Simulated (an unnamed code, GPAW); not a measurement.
## A script for ZnSe (GLLB-SC)

These are simulated results from GPAW 26.7.0, not measurements. The cell was built from a prototype and was relaxed with r2SCAN in plane waves (unnamed code). It may be hypothetical. It is a single sheet, repeated along a and b, with vacuum along c. All runs are without spin polarisation.

The sheet's in-plane cell has a = 4.054 Å, b = 4.054 Å (γ = 120.0°), and its outermost atoms lie 0.00 Å apart along the normal. Zn has 3 Se at 2.34 Å; Se has 3 Zn at 2.34 Å.

GLLB-SC is a model potential. Its fundamental gap is the Kohn-Sham gap plus a derivative discontinuity, which the script evaluates at the band edges among the listed k points. Its total energy isn't variational and serves nothing here.

run.py reads:

```python
import json
from ase import Atoms
from gpaw import GPAW, PW, FermiDirac

atoms = Atoms(['Zn', 'Se'],
              cell=[[4.05427727, 0.0, 0.0], [-2.02713863, 3.51110711, 0.0], [0.0, 0.0, 24.6]],
              scaled_positions=[[0.333333333, 0.666666667, 0.333277495], [0.666666667, 0.333333333, 0.333389172]],
              pbc=True)
calc = GPAW(mode=PW(400), xc='GLLBSC', kpts={'size': (6, 6, 1), 'gamma': True},
            occupations=FermiDirac(0.02), maxiter=100, legacy_gpaw=True, txt='gpaw.txt')
atoms.calc = calc
res = {'energy': atoms.get_potential_energy(force_consistent=True)}
res['electrons'] = calc.get_number_of_electrons()
res['k'] = calc.get_ibz_k_points().tolist()
res['levels'] = [calc.get_eigenvalues(kpt=i).tolist() for i in range(len(res['k']))]
points = [[0.0, 0.0, 0.0], [0.5, 0.0, 0.0], [0.333333, 0.333333, 0.0]]
bands = calc.fixed_density(kpts=points, symmetry='off', nbands=round(res['electrons']) // 2 + 6, convergence={'bands': -2}, txt='bands.txt')
res['points'] = [bands.get_eigenvalues(kpt=i).tolist() for i in range(len(points))]
homo, lumo = bands.get_homo_lumo()
potential = calc.hamiltonian.xc.response.calculate_discontinuity_potential(homo, lumo)
res['discontinuity'] = bands.hamiltonian.xc.response.calculate_discontinuity(potential)
json.dump(res, open('results.json', 'w'))
print('free energy (eV):', round(res['energy'], 5))
```

Command: `python run.py`.

The log gpaw.txt, trimmed of paths, versions and times, then the last line on the terminal. An iter line gives the energy in eV and the logarithms of the changes of orbitals (plane waves alone) and density (c: converged):

```
___ ___ ___ _ _ _
 |   |   |_  | | | |

 | | | | | . | | | |

 |__ |  _|___|_____|  26.7.0
 |___|_|

Input parameters:
  kpts: {gamma: True,
         size: (6, 6, 1)}
  maxiter: 100
  mode: {ecut: 400.0,
         name: pw}
  occupations: {fixmagmom: False,
                name: fermi-dirac,
                width: 0.02}
  xc: GLLBSC

System changes: positions, numbers, cell, pbc, initial_charges, initial_magmoms

Initialize ...

species:
  Zn:
    name:    Zinc
    Z:       30.0
    valence: 12
    core:    18
    charge:  0.0  # [|e|]
    compensation charges:
      type: gauss
      rc: 0.37  # [Å]
      lmax: 2
    cutoffs:
      filter: 2.14  # [Å]
      core: 2.23  # [Å]
    projectors
    | kind |    occ | energy [eV] | rcut [Å] |

    |------|--------|-------------|----------|

    |   4s |  2.000 |      -8.797 |    1.286 |

    |   4p |  0.000 |      -3.452 |    1.270 |

    |   3d | 10.000 |     -13.837 |    1.180 |

    |    s |        |      18.415 |    1.286 |

    |    p |        |      23.759 |    1.270 |

    |    d |        |      13.374 |    1.180 |

    Using partial waves for Zn as LCAO basis

  Se:
    name:    Selenium
    Z:       34.0
    valence: 6
    core:    28
    charge:  0.0  # [|e|]
    compensation charges:
      type: gauss
      rc: 0.27  # [Å]
      lmax: 2
    cutoffs:
      filter: 1.77  # [Å]
      core: 2.61  # [Å]
    projectors
    | kind |    occ | energy [eV] | rcut [Å] |

    |------|--------|-------------|----------|

    |   4s |  2.000 |     -19.929 |    0.847 |

    |   4p |  4.000 |      -9.440 |    1.005 |

    |    s |        |       7.282 |    0.847 |

    |    p |        |      17.771 |    1.005 |

    |    d |        |       0.000 |    0.847 |

    Using partial waves for Se as LCAO basis

Reference energy: -114879.925546  # eV

Spin-paired calculation

Convergence criteria:
 Maximum [total energy] change in last 3 cyles: 0.0005 eV / valence electron
 Maximum integral of absolute [dens]ity change: 0.0001 electrons / valence electron
 Maximum integral of absolute [eigenst]ate change: 4e-08 eV^2 / valence electron
 Maximum number of scf [iter]ations: 100
 (Square brackets indicate name in SCF output, whereas a 'c' in
 the SCF output indicates the quantity has converged.)

Symmetries present (total): 1

  ( 1  0  0)
  ( 0  1  0)
  ( 0  0  1)

36 k-points: 6 x 6 x 1 Monkhorst-Pack grid + [1/12,1/12,0.000000]
20 k-points in the irreducible part of the Brillouin zone
       k-points in crystal coordinates                weights
   0:     0.00000000    0.00000000    0.00000000          1/36
   1:     0.00000000    0.16666667    0.00000000          2/36
   2:     0.00000000    0.33333333    0.00000000          2/36
   3:     0.00000000    0.50000000    0.00000000          1/36
   4:     0.16666667   -0.33333333    0.00000000          2/36
   5:     0.16666667   -0.16666667    0.00000000          2/36
   6:     0.16666667    0.00000000    0.00000000          2/36
   7:     0.16666667    0.16666667    0.00000000          2/36
   8:     0.16666667    0.33333333    0.00000000          2/36
   9:     0.16666667    0.50000000    0.00000000          2/36
          ...
  19:     0.50000000    0.50000000    0.00000000          1/36

Wave functions: Plane wave expansion
  Cutoff energy: 400.000 eV
  Number of coefficients (min, max): 6342, 6465
  Pulay-stress correction: 0.000000 eV/Ang^3 (de/decut=0.000000)
  Using FFTW library
  ScaLapack parameters: grid=1x1, blocksize=None
  Wavefunction extrapolation:
    Improved wavefunction reuse through dual PAW basis

Occupation numbers: Fermi-Dirac:
  width: 0.0200  # eV

Eigensolver
   Davidson(niter=2)

Densities:
  Coarse grid: 20*20*120 grid
  Fine grid: 40*40*240 grid
  Total Charge: 0.000000

Density mixing:
  Method: separate
  Backend: msr1
  Linear mixing parameter: 0.05
  old densities: 10
  Width of damping distribution: 1.1
  Damping of long wavelength oscillations: 20

Hamiltonian:
  XC and Coulomb potentials evaluated on a 40*40*240 grid
  Using the GLLBSC Exchange-Correlation functional
  External potential:
    NoExternalPotential

XC parameters: GLLBSC functional being used consists of
  -----------------------------------------------------------------------
  | Weight | Module     | Description                                   |

  -----------------------------------------------------------------------
  |  1.000 | SCREENING  | GGA_X_PBE_SOL with 2 nearest neighbor stencil |

  |  1.000 | RESPONSE   | eps=0.0500 eV                                 |

  |  1.000 | XC         | GGA_C_PBE_SOL with 2 nearest neighbor stencil |

  -----------------------------------------------------------------------

Total number of cores used: 1

Number of atoms: 2
Number of atomic orbitals: 13
Number of bands in calculation: 13
Number of valence electrons: 18
Bands to converge: occupied

... initialized

Initializing position-dependent things.

Density initialized from atomic densities
Creating initial wave functions:
  13 bands from LCAO basis set
Positions:
   0 Zn     0.000000    2.340738    8.198626    ( 0.0000,  0.0000,  0.0000)
   1 Se     2.027139    1.170369    8.201374    ( 0.0000,  0.0000,  0.0000)

Unit cell:
           periodic     x           y           z      points  spacing
  1. axis:    yes    4.054277    0.000000    0.000000    20     0.1756
  2. axis:    yes   -2.027139    3.511107    0.000000    20     0.1756
  3. axis:    yes    0.000000    0.000000   24.600000   120     0.2050

  Lengths:   4.054277   4.054277  24.600000
  Angles:   90.000000  90.000000 120.000000

Effective grid spacing dv^(1/3) = 0.1939

iter:   1    -6.424907
iter:   2    -6.848752   -1.15  -1.18
iter:   3    -6.759706   -2.30  -1.09
iter:   4    -5.967564   -1.79  -1.20
iter:   5    -5.745494   -2.34  -1.93
iter:   6    -5.662797   -2.79  -2.01
iter:   7    -5.686460   -3.85  -1.94
iter:   8    -5.683563   -4.32  -1.92
iter:   9    -5.687141c  -4.06  -1.93
iter:  10    -5.702178   -4.16  -1.87
iter:  11    -5.703157   -5.18  -2.01
iter:  12    -5.807258   -3.25  -1.99
iter:  13    -5.804909   -4.05  -2.75
iter:  14    -5.804808c  -5.22  -3.30
iter:  15    -5.803323c  -5.68  -3.79
iter:  16    -5.803725c  -6.22  -3.77
iter:  17    -5.803739c  -6.88  -4.35c
iter:  18    -5.803825c  -7.14  -4.65c
iter:  19    -5.803694c  -7.70c -4.85c

Converged after 19 iterations.

Energy contributions relative to reference atoms: (reference = -114879.925546)

Kinetic:        +50.090389
Potential:      -45.554592
External:        +0.000000
XC:             -10.653815
Entropy (-ST):   -0.000000
Local:           +0.314323
SIC:             +0.000000
--------------------------
Free energy:     -5.803694
Extrapolated:    -5.803694

GLLBSC response reference energy: -6.15705 eV (from HOMO)

Showing only first 2 kpts
 Kpt  Band  Eigenvalues  Occupancy
  0     7     -6.15681    2.00000
  0     8     -6.15680    2.00000
  0     9     -3.93530    0.00000
  0    10      0.72102    0.00000

  1     7     -7.40831    2.00000
  1     8     -6.55972    2.00000
  1     9     -2.58487    0.00000
  1    10      0.44979    0.00000

Fermi level: -5.34015

Gap: 2.222 eV
Transition (v -> c):
  (s=0, k=0, n=8, [0.00, 0.00, 0.00]) -> (s=0, k=0, n=9, [0.00, 0.00, 0.00])
No difference between direct/indirect transitions

free energy (eV): -5.80369
```

The gap in the log is over the mesh alone; results.json adds the listed points. GLLB-SC gives a gap of 3.18 eV (2.222 eV Kohn-Sham over the listed points plus 0.962 eV discontinuity). On the same cell, plane-wave PBE (unnamed code, 12×12×1 k points and the special points) gives a gap of 1.87 eV and r2SCAN a gap of 2.46 eV; on shared hosts these took about 14 and 39 core-seconds on the 2-atom cell. Semilocal gaps usually lie below measured ones.

The runs are scalar-relativistic, without spin-orbit coupling.
